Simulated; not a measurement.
All numbers below come from DFT PBE, scalar-relativistic, plane waves, PAW. Several structures of Sn4Se3 from a search were relaxed, and the powder pattern of one of them was computed from 10° to 70° in 2θ (λ = 1.5406 Å).

Cu Kα1 powder pattern (kinematic, no thermal factors).
| 2θ (°) | relative intensity |
| --- | --- |
| 14.69 | 7 |
| 25.59 | 100 |
| 29.64 | 4 |
| 33.23 | 27 |
| 36.51 | 43 |
| 42.41 | 48 |
| 45.12 | 25 |
| 47.70 | 11 |
| 50.19 | 19 |
| 54.91 | 9 |
| 57.17 | 6 |
| 61.53 | 3 |
| 63.64 | 12 |
| 65.71 | 19 |
| 67.75 | 11 |
| 69.76 | 2 |

Question: Which structure gives it?
A. Space group R-3m (No. 166), trigonal, a = 4.053 Å, c = 40.807 Å. Sn on its first site has 3 Se at 2.99 Å and 3 Sn at 3.30 Å; Sn on its second site has 6 Se at 3.00–3.01 Å; Se on a site of symmetry 3m is surrounded by 6 Sn at 2.99–3.01 Å; 1 more site not described.
B. Space group P-43m (No. 215), cubic, a = 6.024 Å. Sn is surrounded by 3 Se at 2.84 Å and 3 Sn at 3.35 Å; Se has 4 Sn at 2.84 Å.
C. Space group Pm-3m (No. 221), cubic, a = 5.983 Å. Around Sn on a site of symmetry m-3m lie 6 Se at 2.99 Å; Sn on a site of symmetry 4/mmm has 4 Se at 2.99 Å; around Se lie 6 Sn at 2.99 Å.

Answer: B. Its strongest line, at 2θ = 25.59°, has d = λ/(2 sin θ) = 3.478 Å and is the (1 1 1) reflection of the conventional P-43m cell with a = 6.024 Å. The others have their strongest lines at 29.7° (R-3m); 29.8° (Pm-3m). In energy it lies 60 meV/atom above the lowest of those shown.

These are computed cells and needn't be stable.

Timing: 3 of the runs behind this (PBE cell relaxation; inputs of 7 atoms) took 2.4 to 18 min of wall time each, on one thread of Intel Xeon at 2.5 GHz (Skylake/Cascade Lake). Launch command: `dft run input.yaml --threads 1 --pin off --max-ram 2560MiB --backend cpu --events-out ev --progress --plain --runs-dir out`. The hosts were shared with other jobs. The program was a development build.
